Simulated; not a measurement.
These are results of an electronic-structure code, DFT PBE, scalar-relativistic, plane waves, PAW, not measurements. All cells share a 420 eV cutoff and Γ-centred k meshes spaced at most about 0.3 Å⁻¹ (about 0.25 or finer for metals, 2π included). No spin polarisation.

These are static total energies at zero pressure.

Compare these two cells of Ge₃Cl, each relaxed at this level.

A.

Space group I4/mmm (No. 139). a = 3.829 Å, b = 3.829 Å, c = 12.088 Å, α = 90.00°, β = 90.00°, γ = 90.00°
```json
{"atom": "Ge", "site": "2b", "symmetry": "4/mmm", "x": "0.5000", "y": "0.5000", "z": "0.0000"}
{"atom": "Ge", "site": "4d", "symmetry": "-4m2", "x": "0.5000", "y": "0.0000", "z": "0.2500"}
{"atom": "Cl", "site": "2a", "symmetry": "4/mmm", "x": "0.0000", "y": "0.0000", "z": "0.0000"}
```

B.

Space group Pm-3n (No. 223). a = 5.545 Å, b = 5.545 Å, c = 5.545 Å, α = 90.00°, β = 90.00°, γ = 90.00°
```tsv
atom	site	symmetry	x	y	z
Ge	6c	-4m.2	0.0000	0.5000	0.2500
Cl	2a	m-3.	0.0000	0.0000	0.0000
```

Question: Which would you expect to be lower, and how large is the difference?

Answer: A is lower, by 115 meV/atom. A has space group I4/mmm (No. 139), 22.2 Å³/atom and no gap on its mesh; B has space group Pm-3n (No. 223), 21.3 Å³/atom and no gap. Counting Ge atoms around Cl (those within 1.25 times the shortest such distance or 1.15 times the sum of covalent radii; the shortest distance is added where it is long for a bond), A has Cl 4 from 2.7 Å and B has Cl 12 from 3.1 Å. Even the lower one lies +0.25 eV/atom against the reference forms of the elements (uncorrected), so neither is stable at this level. In A, Ge on a site of symmetry 4/mmm is surrounded by 4 Cl at 2.71 Å; around Ge on a site of symmetry -4m2 lie 4 Ge at 2.71 Å; Cl is surrounded by 4 Ge at 2.71 Å. In B, Ge has 2 Ge at 2.77 Å, 4 Cl at 3.10 Å and 8 Ge at 3.40 Å; around Cl lie 12 Ge at 3.10 Å. Both come from invented guesses. The lowest form computed isn't among them: it has space group P6_3/mmc (No. 194), 23.4 Å³/atom and lies 126 meV/atom below the best shown.

No dispersion correction is applied, so the spacing and binding between layers, chains or molecules are poorly described (I4/mmm), and this can change margins and order among such cells. In I4/mmm an odd number of electrons in the primitive cell allows no gap without spin; a larger cell or a magnetic state could open one. Cells relaxed within their symmetry can be saddle points. Some candidate types were left out of the draw beforehand, so a known form may be missing.

The preference for A probably comes from its shorter contacts: Cl has four Ge neighbours at 2.71 Å, against twelve at 3.10 Å in B, and half or more of the Ge also forms a square net rather than chains. B is the denser cell, so its closer packing doesn't make up for the weaker local bonding, although dispersion attraction might narrow the margin. The A15-type arrangement of B suits transition metals with d states to bond along the chains, which Ge lacks.

Neither cell offers normal covalent bonding. Even the shortest Ge–Ge and Ge–Cl distances are well beyond those of ordinary single bonds, and tetrahedral Ge is absent. The positive energy against the elements therefore suggests a poor geometry and composition rather than an intrinsically weak Ge–Cl bond, since germanium chlorides are well-known compounds. The P6₃/mmc form also remains above the elements, so the ranking of A over B identifies the less unfavourable guess, not a plausible ground state.
